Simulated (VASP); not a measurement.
Crystal: CsRe.

```
Cs Re
1.0
     0.00000    3.42230    3.42230
     3.42230    0.00000    3.42230
     3.42230    3.42230    0.00000
Cs Re
1 1
Direct
  0.25000 0.25000 0.25000
  0.50000 0.50000 0.50000
```

The cell was built by a generator and needn't be a form met in nature.

Base run:

```yaml
Program: VASP 6.6.1
Functional: revPBE
Potentials_or_basis: VASP PAW PBE potentials, release 64 (Cs_sv, Re)
Cutoff: 520 eV
k_mesh: 7 × 7 × 7
Occupations: fermi-dirac, width 0.05 eV
Spin: no spin polarisation
```

Its results: pressure 0.1 GPa.

After a change of settings the same cell gave: pressure -1.3 GPa. Which change was it?
A. functional from revPBE to r2SCAN
B. functional from revPBE to LDA; potentials or basis from VASP PAW PBE potentials, release 64 (Cs_sv, Re) to VASP PAW LDA potentials, release 64 (Cs_sv, Re)
C. functional from revPBE to AM05
D. functional from revPBE to BLYP

A.

Caveats: the PAW data sets were made with another functional, which shifts forces and pressure a little.

Time and hardware: 12 timed runs behind this (inputs of 2 atoms) took 68 s to 6.7 min of wall time each (median 96 s), on one MPI rank of Intel Xeon Platinum 8259CL (Skylake/Cascade Lake). The hosts were shared, so the times are rough.
